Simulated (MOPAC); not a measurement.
**MoSe2 at PM7: moving one setting at a time**

Which settings matter? One reference run, then one change at a time; some changes are unwise on purpose.

Program: MOPAC 23.2.5. Level of theory: PM7, atoms fixed, no spin polarisation. These are calculated values, not measurements.

### 1 The system as given

Symmetry: R3m, No. 160, trigonal system. Conventional cell: a = 3.308 Å, b = 3.308 Å, c = 19.599 Å, α = 90.00°, β = 90.00°, γ = 120.00°. Around Mo (site symmetry 3m) lie 6 Se at 2.53 Å. Around Se (site symmetry 3m) lie 3 Mo at 2.53 Å.

Structure file:

```cif
data_structure
_symmetry_space_group_name_H-M 'P 1'
_symmetry_Int_Tables_number 1
_cell_length_a 6.8066
_cell_length_b 6.8066
_cell_length_c 6.8066
_cell_angle_alpha 28.130
_cell_angle_beta 28.130
_cell_angle_gamma 28.130
_cell_volume 61.92
loop_
_atom_site_label
_atom_site_type_symbol
_atom_site_fract_x
_atom_site_fract_y
_atom_site_fract_z
_atom_site_occupancy
Mo1 Mo 0.99998 0.99998 0.99998 1
Se1 Se 0.41783 0.41783 0.41783 1
Se2 Se 0.24886 0.24886 0.24886 1
```

The structure type (3R (MoS2) bulk) is imposed and need not be the compound's stable one.

### 2 The reference run

The gap of PM6 and PM7 is a difference of Hartree-Fock-like orbital energies, with no screening; it often comes out too large, and it hangs on the parameters.

The input, run.mop:

```
PM7 1SCF GRADIENTS AUX(PRECISION=6) THREADS=1
crystal as a cluster of 3x3x1 conventional cells

Mo 1.654156 1 0.955027 1 -13.066675 1
Se 1.654156 1 0.955027 1 -4.877057 1
Se 1.654156 1 0.955027 1 -8.188763 1
Mo 0.000000 1 3.820110 1 -13.066675 1
Se 0.000000 1 3.820110 1 -4.877057 1
Se 0.000000 1 3.820110 1 -8.188763 1
Mo 0.000000 1 1.910055 1 -6.533551 1
Se 0.000000 1 1.910055 1 -17.943305 1
Se 0.000000 1 1.910055 1 -1.655639 1
Mo 0.000000 1 0.000000 1 -0.000427 1
Se -4.962468 1 8.595247 1 -11.410181 1
Se 0.000000 1 0.000000 1 -14.721887 1
Mo -1.654156 1 6.685192 1 -13.066675 1
Se -1.654156 1 6.685192 1 -4.877057 1
Se -1.654156 1 6.685192 1 -8.188763 1
Mo -1.654156 1 4.775137 1 -6.533551 1
Se -1.654156 1 4.775137 1 -17.943305 1
Se -1.654156 1 4.775137 1 -1.655639 1
Mo -1.654156 1 2.865082 1 -0.000427 1
Se -1.654156 1 2.865082 1 -11.410181 1
Se -1.654156 1 2.865082 1 -14.721887 1
Mo -3.308312 1 7.640219 1 -6.533551 1
Se -3.308312 1 7.640219 1 -17.943305 1
Se -3.308312 1 7.640219 1 -1.655639 1
Mo -3.308312 1 5.730164 1 -0.000427 1
Se -3.308312 1 5.730164 1 -11.410181 1
Se -3.308312 1 5.730164 1 -14.721887 1
Mo 4.962468 1 0.955027 1 -13.066675 1
Se 4.962468 1 0.955027 1 -4.877057 1
Se 4.962468 1 0.955027 1 -8.188763 1
Mo 3.308312 1 3.820110 1 -13.066675 1
Se 3.308312 1 3.820110 1 -4.877057 1
Se 3.308312 1 3.820110 1 -8.188763 1
Mo 3.308312 1 1.910055 1 -6.533551 1
Se 3.308312 1 1.910055 1 -17.943305 1
Se 3.308312 1 1.910055 1 -1.655639 1
Mo 3.308312 1 0.000000 1 -0.000427 1
Se -1.654156 1 8.595247 1 -11.410181 1
Se 3.308312 1 0.000000 1 -14.721887 1
Mo 1.654156 1 6.685192 1 -13.066675 1
Se 1.654156 1 6.685192 1 -4.877057 1
Se 1.654156 1 6.685192 1 -8.188763 1
Mo 1.654156 1 4.775137 1 -6.533551 1
Se 1.654156 1 4.775137 1 -17.943305 1
Se 1.654156 1 4.775137 1 -1.655639 1
Mo 1.654156 1 2.865082 1 -0.000427 1
Se 1.654156 1 2.865082 1 -11.410181 1
Se 1.654156 1 2.865082 1 -14.721887 1
Mo 0.000000 1 7.640219 1 -6.533551 1
Se 0.000000 1 7.640219 1 -17.943305 1
Se 0.000000 1 7.640219 1 -1.655639 1
Mo 0.000000 1 5.730164 1 -0.000427 1
Se 0.000000 1 5.730164 1 -11.410181 1
Se 0.000000 1 5.730164 1 -14.721887 1
Mo 8.270780 1 0.955027 1 -13.066675 1
Se 8.270780 1 0.955027 1 -4.877057 1
Se 8.270780 1 0.955027 1 -8.188763 1
Mo 6.616624 1 3.820110 1 -13.066675 1
Se 6.616624 1 3.820110 1 -4.877057 1
Se 6.616624 1 3.820110 1 -8.188763 1
Mo 6.616624 1 1.910055 1 -6.533551 1
Se 6.616624 1 1.910055 1 -17.943305 1
Se 6.616624 1 1.910055 1 -1.655639 1
Mo 6.616624 1 0.000000 1 -0.000427 1
Se 1.654156 1 8.595247 1 -11.410181 1
Se 6.616624 1 0.000000 1 -14.721887 1
Mo 4.962468 1 6.685192 1 -13.066675 1
Se 4.962468 1 6.685192 1 -4.877057 1
Se 4.962468 1 6.685192 1 -8.188763 1
Mo 4.962468 1 4.775137 1 -6.533551 1
Se 4.962468 1 4.775137 1 -17.943305 1
Se 4.962468 1 4.775137 1 -1.655639 1
Mo 4.962468 1 2.865082 1 -0.000427 1
Se 4.962468 1 2.865082 1 -11.410181 1
Se 4.962468 1 2.865082 1 -14.721887 1
Mo 3.308312 1 7.640219 1 -6.533551 1
Se 3.308312 1 7.640219 1 -17.943305 1
Se 3.308312 1 7.640219 1 -1.655639 1
Mo 3.308312 1 5.730164 1 -0.000427 1
Se 3.308312 1 5.730164 1 -11.410181 1
Se 3.308312 1 5.730164 1 -14.721887 1
Tv -4.962468 1 8.595247 1 0.000000 1
Tv 9.924936 1 0.000000 1 0.000000 1
Tv 0.000000 1 0.000000 1 -19.599372 1
```

Started as:

```bash
> mopac run.mop
```

Standard output, cut to the lines that bear on the results:

```text
[...]
           Empirical Formula: Mo27 Se54  =    81 atoms
[...]
     SCF FIELD WAS ACHIEVED
[...]
                                                       MOPAC v23.2.5 Linux
          FINAL HEAT OF FORMATION =       5779.98074 KCAL/MOL =   24183.43942 KJ/MOL
          H.o.F. per unit cell    =        214.07336 KCAL, for 27 unit cells, unit cell = Mo1 Se2
          GRADIENT NORM           =       1435.12342          =       159.45816 PER ATOM
          IONIZATION POTENTIAL    =          7.033647 EV
          HOMO LUMO ENERGIES (EV) =         -7.034 -3.981
          NO. OF FILLED LEVELS    =        243
          MOLECULAR WEIGHT        =       6854.2200         POINT GROUP:  C1
          VOLUME OF UNIT CELL     =       1671.969 CUBIC ANGSTROMS
          DENSITY                 =          6.807 GRAMS/CC
                              A   =          9.925 ANGSTROMS
                              B   =          9.925 ANGSTROMS
                              C   =         19.599 ANGSTROMS
[...]
                             CARTESIAN COORDINATES
   1   Mo        1.654156000     0.955027000   -13.066675000
   2   Se        1.654156000     0.955027000    -4.877057000
   3   Se        1.654156000     0.955027000    -8.188763000
   4   Mo        0.000000000     3.820110000   -13.066675000
   5   Se        0.000000000     3.820110000    -4.877057000
   6   Se        0.000000000     3.820110000    -8.188763000
   7   Mo        0.000000000     1.910055000    -6.533551000
   8   Se        0.000000000     1.910055000   -17.943305000
   9   Se        0.000000000     1.910055000    -1.655639000
  10   Mo        0.000000000     0.000000000    -0.000427000
  11   Se       -4.962468000     8.595247000   -11.410181000
  12   Se        0.000000000     0.000000000   -14.721887000
  13   Mo       -1.654156000     6.685192000   -13.066675000
[...]
              NET ATOMIC CHARGES AND DIPOLE CONTRIBUTIONS
  ATOM NO.   TYPE          CHARGE      No. of ELECS.   s-Pop       p-Pop       d-Pop
    1         Mo           0.361741        5.6383     1.68303     0.00999     3.94524
    2         Se          -0.149748        6.1497     1.94090     4.20885
    3         Se          -0.143842        6.1438     1.94096     4.20288
    4         Mo           0.322420        5.6776     1.66313     0.00991     4.00455
    5         Se          -0.137104        6.1371     1.94113     4.19597
    6         Se          -0.135037        6.1350     1.94085     4.19419
    7         Mo           0.329161        5.6708     1.65970     0.01022     4.00092
    8         Se          -0.141260        6.1413     1.94104     4.20022
    9         Se          -0.140884        6.1409     1.94079     4.20010
   10         Mo           0.330195        5.6698     1.66279     0.01021     3.99680
   11         Se          -0.147889        6.1479     1.94006     4.20783
   12         Se          -0.146887        6.1469     1.93985     4.20704
[...]
 * JOB ENDED NORMALLY *
[...]
```

Run time: 1.8 min. Hardware: 1 thread of Arm Neoverse V1, shared host; peak memory 0.076 GiB.

Gap 3.05 eV. The 81 atoms of the cluster fold only a few k-points onto the zone centre, so gap and energy may not be converged in the cluster's size. The state is unphysical (a heat of formation of +71 kcal/mol an atom), so these numbers say nothing of the crystal.

### 3 Change: method = MNDO

run.mop, as its differences from that of step 2:

```diff
@@ -1,2 +1,2 @@
-PM7 1SCF GRADIENTS AUX(PRECISION=6) THREADS=1
+MNDO 1SCF GRADIENTS AUX(PRECISION=6) THREADS=1
 crystal as a cluster of 3x3x1 conventional cells
```

Started as:

```bash
> mopac run.mop
```

Standard output:

```text
[... start of the log left out ...]
    73        Mo          4.9625      2.8651     -0.0004
    74        Se          4.9625      2.8651    -11.4102
    75        Se          4.9625      2.8651    -14.7219
    76        Mo          3.3083      7.6402     -6.5336
    77        Se          3.3083      7.6402    -17.9433
    78        Se          3.3083      7.6402     -1.6556
    79        Mo          3.3083      5.7302     -0.0004
    80        Se          3.3083      5.7302    -11.4102
    81        Se          3.3083      5.7302    -14.7219

 Se: (MNDO): J. J. P. STEWART, J. MOL. MOD., 10, 155-164 (2004)
 DATA ARE NOT AVAILABLE FOR ELEMENT NO. 42

          SOME ELEMENTS HAVE BEEN SPECIFIED FOR WHICH
          NO PARAMETERS ARE AVAILABLE.  CALCULATION STOPPED.

          Parameters for some elements are missing

           Empirical Formula: Mo27 Se54  =    81 atoms

 ******************************************************************************
 *                                                                            *
 *     Error and normal termination messages reported in this calculation     *
 *                                                                            *
 * Parameters for some elements are missing                                   *
 * JOB ENDED NORMALLY                                                         *
 *                                                                            *
 ******************************************************************************

 TOTAL JOB TIME:             0.01 SECONDS

 == MOPAC DONE ==
```

Wall time 0.05 s (1 thread of Arm Neoverse V1, shared host); peak memory 0.014 GiB.

The program refused the job: «Parameters for some elements are missing».

### 4 Change: method = PM3

run.mop, as its differences from that of step 3:

```diff
@@ -1,2 +1,2 @@
-MNDO 1SCF GRADIENTS AUX(PRECISION=6) THREADS=1
+PM3 1SCF GRADIENTS AUX(PRECISION=6) THREADS=1
 crystal as a cluster of 3x3x1 conventional cells
```

Started as:

```bash
> mopac run.mop
```

Standard output:

```text
[... start of the log left out ...]
    73        Mo          4.9625      2.8651     -0.0004
    74        Se          4.9625      2.8651    -11.4102
    75        Se          4.9625      2.8651    -14.7219
    76        Mo          3.3083      7.6402     -6.5336
    77        Se          3.3083      7.6402    -17.9433
    78        Se          3.3083      7.6402     -1.6556
    79        Mo          3.3083      5.7302     -0.0004
    80        Se          3.3083      5.7302    -11.4102
    81        Se          3.3083      5.7302    -14.7219

 Se: (PM3): J. J. P. STEWART, J. COMP. CHEM. 12, 320-341 (1991).
 DATA ARE NOT AVAILABLE FOR ELEMENT NO. 42

          SOME ELEMENTS HAVE BEEN SPECIFIED FOR WHICH
          NO PARAMETERS ARE AVAILABLE.  CALCULATION STOPPED.

          Parameters for some elements are missing

           Empirical Formula: Mo27 Se54  =    81 atoms

 ******************************************************************************
 *                                                                            *
 *     Error and normal termination messages reported in this calculation     *
 *                                                                            *
 * Parameters for some elements are missing                                   *
 * JOB ENDED NORMALLY                                                         *
 *                                                                            *
 ******************************************************************************

 TOTAL JOB TIME:             0.01 SECONDS

 == MOPAC DONE ==
```

Wall time 0.05 s (1 thread of Arm Neoverse V1, shared host); peak memory 0.014 GiB.

The program refused the job: «Parameters for some elements are missing».

### 5 Change: method = PM6-ORG

run.mop, as its differences from that of step 4:

```diff
@@ -1,2 +1,2 @@
-PM3 1SCF GRADIENTS AUX(PRECISION=6) THREADS=1
+PM6-ORG 1SCF GRADIENTS AUX(PRECISION=6) THREADS=1
 crystal as a cluster of 3x3x1 conventional cells
```

Started as:

```bash
> mopac run.mop
```

Standard output:

```text
[... start of the log left out ...]
    69        Se          4.9625      6.6852     -8.1888
    70        Mo          4.9625      4.7751     -6.5336
    71        Se          4.9625      4.7751    -17.9433
    72        Se          4.9625      4.7751     -1.6556
    73        Mo          4.9625      2.8651     -0.0004
    74        Se          4.9625      2.8651    -11.4102
    75        Se          4.9625      2.8651    -14.7219
    76        Mo          3.3083      7.6402     -6.5336
    77        Se          3.3083      7.6402    -17.9433
    78        Se          3.3083      7.6402     -1.6556
    79        Mo          3.3083      5.7302     -0.0004
    80        Se          3.3083      5.7302    -11.4102
    81        Se          3.3083      5.7302    -14.7219

          DATA ARE NOT AVAILABLE FOR ELEMENT NO. 42

          Parameters for some elements are missing

           Empirical Formula: Mo27 Se54  =    81 atoms

 ******************************************************************************
 *                                                                            *
 *     Error and normal termination messages reported in this calculation     *
 *                                                                            *
 * Parameters for some elements are missing                                   *
 * JOB ENDED NORMALLY                                                         *
 *                                                                            *
 ******************************************************************************

 TOTAL JOB TIME:             0.01 SECONDS

 == MOPAC DONE ==
```

It took 0.05 s on 1 thread of Arm Neoverse V1, shared host; peak memory 0.014 GiB.

The program refused the job: «Parameters for some elements are missing».

### 6 Change: CUTOFP = 40

run.mop, as its differences from that of step 5:

```diff
@@ -1,2 +1,2 @@
-PM6-ORG 1SCF GRADIENTS AUX(PRECISION=6) THREADS=1
+PM7 1SCF CUTOFP=40 GRADIENTS AUX(PRECISION=6) THREADS=1
 crystal as a cluster of 3x3x1 conventional cells
```

Started as:

```bash
> mopac run.mop
```

Standard output, cut to the lines that bear on the results:

```text
[...]
           Empirical Formula: Mo27 Se54  =    81 atoms
[...]
     SCF FIELD WAS ACHIEVED
[...]
                                                       MOPAC v23.2.5 Linux
          FINAL HEAT OF FORMATION =       5780.83889 KCAL/MOL =   24187.02992 KJ/MOL
          H.o.F. per unit cell    =        214.10514 KCAL, for 27 unit cells, unit cell = Mo1 Se2
          GRADIENT NORM           =       1431.80821          =       159.08980 PER ATOM
          IONIZATION POTENTIAL    =          7.028193 EV
          HOMO LUMO ENERGIES (EV) =         -7.028 -3.978
          NO. OF FILLED LEVELS    =        243
          MOLECULAR WEIGHT        =       6854.2200         POINT GROUP:  C1
          VOLUME OF UNIT CELL     =       1671.969 CUBIC ANGSTROMS
          DENSITY                 =          6.807 GRAMS/CC
                              A   =          9.925 ANGSTROMS
                              B   =          9.925 ANGSTROMS
                              C   =         19.599 ANGSTROMS
[...]
              NET ATOMIC CHARGES AND DIPOLE CONTRIBUTIONS
  ATOM NO.   TYPE          CHARGE      No. of ELECS.   s-Pop       p-Pop       d-Pop
    1         Mo           0.359831        5.6402     1.68282     0.01000     3.94735
    2         Se          -0.148516        6.1485     1.94088     4.20763
    3         Se          -0.143938        6.1439     1.94095     4.20299
    4         Mo           0.320740        5.6793     1.66317     0.00991     4.00618
    5         Se          -0.135541        6.1355     1.94112     4.19442
    6         Se          -0.135047        6.1350     1.94084     4.19420
    7         Mo           0.327241        5.6728     1.66034     0.01022     4.00220
    8         Se          -0.140109        6.1401     1.94103     4.19908
    9         Se          -0.141364        6.1414     1.94078     4.20058
   10         Mo           0.328350        5.6717     1.66335     0.01022     3.99809
   11         Se          -0.146069        6.1461     1.94008     4.20599
   12         Se          -0.146607        6.1466     1.93988     4.20673
[...]
 * JOB ENDED NORMALLY *
[...]
```

It took 1.8 min on 1 thread of Arm Neoverse V1, shared host; peak memory 0.079 GiB.

Against the reference run the gap moves by 0.00 eV and the energy by +0.5 meV/atom. The state is unphysical (a heat of formation of +71 kcal/mol an atom), so these numbers say nothing of the crystal.

### 7 Change: ITRY = 3

run.mop, as its differences from that of step 6:

```diff
@@ -1,2 +1,2 @@
-PM7 1SCF CUTOFP=40 GRADIENTS AUX(PRECISION=6) THREADS=1
+PM7 1SCF ITRY=3 GRADIENTS AUX(PRECISION=6) THREADS=1
 crystal as a cluster of 3x3x1 conventional cells
```

Started as:

```bash
> mopac run.mop
```

Standard output:

```text
[... start of the log left out ...]
    71      Se          4.96246800  *   4.77513700  * -17.94330500  *
    72      Se          4.96246800  *   4.77513700  *  -1.65563900  *
    73      Mo          4.96246800  *   2.86508200  *  -0.00042700  *
    74      Se          4.96246800  *   2.86508200  * -11.41018100  *
    75      Se          4.96246800  *   2.86508200  * -14.72188700  *
    76      Mo          3.30831200  *   7.64021900  *  -6.53355100  *
    77      Se          3.30831200  *   7.64021900  * -17.94330500  *
    78      Se          3.30831200  *   7.64021900  *  -1.65563900  *
    79      Mo          3.30831200  *   5.73016400  *  -0.00042700  *
    80      Se          3.30831200  *   5.73016400  * -11.41018100  *
    81      Se          3.30831200  *   5.73016400  * -14.72188700  *
    82      Tv         -4.96246800  *   8.59524700  *   0.00000000  *
    83      Tv          9.92493600  *   0.00000000  *   0.00000000  *
    84      Tv          0.00000000  *   0.00000000  * -19.59937200  *

          THE SCF CALCULATION FAILED.

          UNABLE TO ACHIEVE SELF-CONSISTENCE

 ******************************************************************************
 *                                                                            *
 *     Error and normal termination messages reported in this calculation     *
 *                                                                            *
 * THE SCF CALCULATION FAILED.                                                *
 * UNABLE TO ACHIEVE SELF-CONSISTENCE                                         *
 * JOB ENDED NORMALLY                                                         *
 *                                                                            *
 ******************************************************************************

 TOTAL JOB TIME:             1.38 SECONDS

 == MOPAC DONE ==
```

Run time: 1.6 s. Hardware: 1 thread of Arm Neoverse V1, shared host; peak memory 0.054 GiB.

The run did not converge: «UNABLE TO ACHIEVE SELF-CONSISTENCE».

### 8 Change: cluster = 1x1x1

The input, run.mop:

```
PM7 1SCF GRADIENTS AUX(PRECISION=6) THREADS=1
crystal as a cluster of 1x1x1 conventional cells

Mo 1.654156 1 0.955027 1 -13.066675 1
Se 1.654156 1 0.955027 1 -4.877057 1
Se 1.654156 1 0.955027 1 -8.188763 1
Mo 0.000000 1 1.910055 1 -6.533551 1
Se 0.000000 1 1.910055 1 -17.943305 1
Se 0.000000 1 1.910055 1 -1.655639 1
Mo -0.000000 1 0.000000 1 -0.000427 1
Se 1.654156 1 2.865082 1 -11.410181 1
Se 1.654156 1 2.865082 1 -14.721887 1
Tv -1.654156 1 2.865082 1 0.000000 1
Tv 3.308312 1 0.000000 1 0.000000 1
Tv 0.000000 1 0.000000 1 -19.599372 1
```

Started as:

```bash
> mopac run.mop
```

Standard output:

```text
[... start of the log left out ...]
     7        Mo         -0.0000      0.0000     -0.0004
     8        Se          1.6542      2.8651    -11.4102
     9        Se          1.6542      2.8651    -14.7219

 General Reference for PM7:
 "Optimization of Parameters for Semiempirical Methods VI: More Modifications to the
 NDDO Approximations and Re-optimization of Parameters", J. J. P. Stewart, J. Mol. Mod., 1:32, 19 (2013)

           Empirical Formula: Mo3 Se6  =     9 atoms

          Translation vector length 1:    3.308 Angstroms
          Translation vector length 2:    3.308 Angstroms
          Translation vector length 3:   19.599 Angstroms

          Distance between faces 2 and 3 is unreasonably small: 2.865 Angstroms, min: 4.000
          Distance between faces 1 and 3 is unreasonably small: 2.865 Angstroms, min: 4.000

          One or more translation vectors are unreasonably small
          To over-ride this safety check, add keyword 'GEO-OK'

 ******************************************************************************
 *                                                                            *
 *     Error and normal termination messages reported in this calculation     *
 *                                                                            *
 * One or more translation vectors are unreasonably small                     *
 * JOB ENDED NORMALLY                                                         *
 *                                                                            *
 ******************************************************************************

 TOTAL JOB TIME:             0.01 SECONDS

 == MOPAC DONE ==
```

Run time: 0.05 s. Hardware: 1 thread of Arm Neoverse V1, shared host; peak memory 0.014 GiB.

The program refused the job.

### 9 What moved

| change | ends | gap (eV) | energy (meV/atom) | pressure (GPa) | time |
| --- | --- | --- | --- | --- | --- |
| none | converged | 3.05 | 0 | – | 1.8 min |
| method = MNDO | refused | – | – | – | 0.05 s |
| method = PM3 | refused | – | – | – | 0.05 s |
| method = PM6-ORG | refused | – | – | – | 0.05 s |
| CUTOFP = 40 | converged | 0.00 | +0.5 | – | 1.8 min |
| ITRY = 3 | not converged | – | – | – | 1.6 s |
| cluster = 1x1x1 | refused | – | – | – | 0.05 s |

The first row holds values, the others changes from it. Keys are the program's: temperature in eV (tblite) or K (CP2K), cutoffs in Ry, CUTOFP in Å. The numerical settings tried leave the energy within 0.5 meV/atom. 5 of the 6 changes gave no result. The reference state itself is unphysical, so no row gives a property of the crystal; the table shows only how the method answers to its settings.
